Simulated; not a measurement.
System: LaGeRh (dumbbells prototype, strained and with displaced atoms), 3 atoms in the cell.

All numbers below come from PBE with spin–orbit coupling, plane waves, PAW datasets (generated soft set 1) in a development build.

Cutoff 420 eV; k-mesh 2×2×2 shifted by (0.5, 0.5, 0.5) steps; Fermi–Dirac smearing of 0.15 eV.

```xyz
3
Lattice="-3.5984 -0.1241 3.4243 -0.0284 3.2732 3.2719 -3.4871 3.3144 -0.0128" Properties=species:S:1:pos:R:3:forces:R:3 pbc="T T T" pressure_GPa=3.91
La   -2.7927    0.8357    3.4028   -1.3543    0.7726   -0.4079
Rh   -5.8508    3.2377    6.0703    1.5745   -1.1138   -0.4261
Ge   -7.1833    4.7856    7.0818   -0.2202    0.3411    0.8340
```

Forces are in eV/Å.

```yaml
Largest_force: 1.975 eV/Å on Rh2
Smearing_term_TS: 50.9 meV/atom
Valence_electrons: 42
Irreducible_k-points: 4
CPU_time: of the order of 17 core-seconds on a shared host
```

The stress includes the program's correction for the finite plane-wave basis.

The k-mesh is coarse, so these values belong to this mesh and can lie far from the converged ones. The elements were drawn onto a prototype; most such cells aren't known phases.
